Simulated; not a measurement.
# Sb (fcc type): a single-point run

Aim: a sound single-point run of Sb (fcc type). The structure is shown as the input types it.

Method: DFT, PBE, PAW with the program's default frozen-core files, scalar-relativistic.

### Step 1. The starting structure

It takes space group Fm-3m (No. 225, cubic). The conventional cell has a = 3.834 Å, b = 3.834 Å, c = 3.834 Å, α = 90.00°, β = 90.00°, γ = 90.00°. Sb (site symmetry m-3m) has 12 Sb at 2.71 Å as nearest neighbours.

As a file:

```
CELL_PARAMETERS angstrom
-1.91681 1.91681 0.00000
0.00000 0.00000 3.83361
1.91681 1.91681 0.00000
ATOMIC_POSITIONS crystal
Sb 0.00000 0.00000 0.00000
Sb 0.50000 0.50000 0.50000
```

### Step 2. Running it

Input file input.yaml:

```yaml
crystal:
  lattice:
    - [-1.91680605, 1.91680605, 0.0]
    - [0.0, 0.0, 3.83361209]
    - [1.91680605, 1.91680605, 0.0]
  atoms:
    - { symbol: Sb, position: [0.0, 0.0, 0.0] }
    - { symbol: Sb, position: [0.5, 0.5, 0.5] }
kpoints:
  mp_grid: { grid: [10, 7, 10] }
scf:
  occupations: { method: fermi_dirac, width: 0.08 }
  max_iter: 60
hamiltonian:
  xc: pbe
  pseudopotentials: { kind: paw }
output:
  forces: true
  stress: true
  eigenvalues: true
```

Launch:

```bash
$ dft run input.yaml --threads 2 --pin off --max-ram 4096MiB --backend cpu --events-out ev --progress --plain --runs-dir out
```

**Question.** How will this run end, and is anything wrong with its input?

This run ends as converged. It gives a pressure of 183 GPa, which is large; a structure far from rest gives such values too, whatever the setting.

The structure was scaled down until the atoms press into each other. The shortest distance in the input is 2.71 Å, between atoms 1 (Sb) and 2 (Sb).

Remedy: restore the intended size.

Time and hardware: of two timed runs behind this (inputs of 2 atoms), the shorter took 0.97 s of wall time and the longer 1.4 s, on 2 threads of Intel Xeon Platinum 8488C (Sapphire Rapids). The hosts were shared, so the times are rough. The program was a development build.
